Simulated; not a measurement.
## Nb, simple cubic: geometry optimisation

The calculation used DFT, PBE, plane waves (420 eV) with PAW, scalar-relativistic.

k-point mesh 12×12×12, Fermi-Dirac smearing 0.1 eV, no spin polarisation. Cell and atoms relax.

Starting structure:

```cif
data_structure
_symmetry_space_group_name_H-M 'P 1'
_symmetry_Int_Tables_number 1
_cell_length_a 2.6876
_cell_length_b 2.6876
_cell_length_c 2.6876
_cell_angle_alpha 90.000
_cell_angle_beta 90.000
_cell_angle_gamma 90.000
_cell_volume 19.41
loop_
_atom_site_label
_atom_site_type_symbol
_atom_site_fract_x
_atom_site_fract_y
_atom_site_fract_z
_atom_site_occupancy
Nb1 Nb 0.00000 0.00000 0.00000 1
```

Task: What cell does the relaxation end in?

Result: Pm-3m with a = 2.721 Å; 20.14 Å³ per atom against 19.41 at the start (3.7 %).

Task: How much energy does the relaxation gain?

Result: 11.3 meV per atom.

The PBE relaxation behind this took 8.9 s of wall time on one thread of Intel Xeon Platinum 8259CL (Skylake/Cascade Lake). The host was shared, and the program was a development build.
